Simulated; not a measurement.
**GeS: electron density at the nuclei under pressure**

```
Ge S
1.0
     0.00000    2.71803    2.71803
     2.71803    0.00000    2.71803
     2.71803    2.71803    0.00000
Ge S
1 1
Direct
  0.00000 0.00000 0.00000
  0.50000 0.50000 0.50000
```

Atom numbers follow the list: Ge1, S2.

Conventional cell: a = 5.436 Å, b = 5.436 Å, c = 5.436 Å, α = 90.00°, β = 90.00°, γ = 90.00°. Ge (atom 1) has 6 S at 2.72 Å as nearest neighbours. S (atom 2) has 6 Ge at 2.72 Å as nearest neighbours.

The structure comes from a relaxation in the same program, started in the rocksalt type, and has space group Fm-3m. Whether it is a known phase or the ground state wasn't checked.

These are results of DFT, PBE, all-electron PAW with datasets made for the crystal, scalar-relativistic, not measurements.

Sampling and basis: a Γ-centred 14×14×14 k mesh, Fermi–Dirac smearing of 0.05 eV, cutoff 200 eV (chosen by the program for this cell), no spin polarisation.

The contact density is the mean electron density over the nuclear volume; its changes set Mössbauer isomer shifts. Changes below are taken from the unscaled cell, where it is 210384 e/Å³ at Ge1, 19789.7 e/Å³ at S2.

The datasets are made afresh for each cell, so very small changes are uncertain.

(1) Tabulate the changes with volume.

Results:

(1) 
```csv
V/V(cell),P (GPa),Δρ(0) Ge1 (e/Å³),Δρ(0) S2 (e/Å³)
0.9500,3.6,-1.59,0.02
1.0000,0.0,0.00,0.00
1.0500,-2.8,1.32,-0.02
```

Cost: 3 timed runs behind this (inputs of 2 atoms) needed 6 to 10 s of wall time each, on one thread (processor not recorded). The program was a development build.
